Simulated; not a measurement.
All numbers below come from DFT PBE, scalar-relativistic, plane waves, PAW. The screen uses 420 eV, coarse Γ-centred meshes (up to 0.6 Å⁻¹ on the start cell), Gaussian smearing of 0.15 eV, tolerances of 0.08 eV/Å and 0.8 GPa and 16 steps at most, with the symmetry of each start kept. No spin polarisation. Energies are free energies per atom, good to about 0.1 eV/atom between metallic cells, end volumes are rough, and groups of ends are read at 0.1 Å.

Two trial cells of Ta3Bi2I3, not yet relaxed:

A.

```
Ta Bi I
1.0
     6.76936    0.00000    0.00000
    -3.38468    5.86244    0.00000
     0.00000    0.00000    5.41107
Ta Bi I
3 2 3
Direct
  0.65333 0.82667 0.00000
  0.17333 0.82667 0.00000
  0.17333 0.34667 0.00000
  0.00000 0.00000 0.50000
  0.66667 0.33333 0.00000
  0.01255 0.50627 0.50000
  0.49373 0.50627 0.50000
  0.49373 0.98745 0.50000
```

B.

```
Ta Bi I
1.0
     4.90438    0.00000    0.00000
     0.00000    4.90438    0.00000
     0.00000    0.00000   10.54836
Ta Bi I
3 2 3
Direct
  0.00000 0.50000 0.11335
  0.50000 0.00000 0.11335
  0.00000 0.00000 0.92269
  0.00000 0.50000 0.34403
  0.50000 0.00000 0.34403
  0.00000 0.00000 0.48667
  0.00000 0.50000 0.77887
  0.50000 0.00000 0.77887
```

Question: Which is lower as given, and which after relaxing?

Answer: As given, A is lower by 0.22 eV/atom. Relaxed, B is lower by 0.21 eV/atom, so the order turns round. A goes from P-6m2 at 26.8 Å³/atom to P-6m2 at 27.2 Å³/atom and gains 0.23 eV/atom. B goes from P4mm at 31.7 Å³/atom to P4mm at 33.2 Å³/atom and gains 0.66 eV/atom. The closest pair in A goes from Ta–Ta at 3.25 Å to Ta–Ta at 2.70 Å. The closest pair in B goes from Ta–Bi at 2.43 Å to Ta–Ta at 2.79 Å. At the end: counting I atoms around Bi and Ta (those within 1.25 times the shortest such distance or 1.15 times the sum of covalent radii; the shortest distance is added where it is long for a bond; a slash parts the counts of unlike sites), A has Ta 4, Bi 6/6 from 3.6 Å and B has Ta 1/4, Bi 2 from 3.7 Å.

Weakly bound directions are ill-defined at this level, which has no dispersion term (P4mm), and this can change margins and order among such cells. These runs have no spin–orbit coupling, which can matter for Bi, I and Ta.

Run times: of two of the runs behind this (PBE cell relaxation; inputs of 8 atoms), the shorter took 45 s of wall time and the longer 66 s, on one thread of Intel Xeon Platinum 8259CL (Skylake/Cascade Lake). Launch command: `dft run input.yaml --threads 1 --pin off --max-ram 2560MiB --backend cpu --events-out ev --progress --plain --runs-dir out`. The hosts were shared, and the program was a development build.
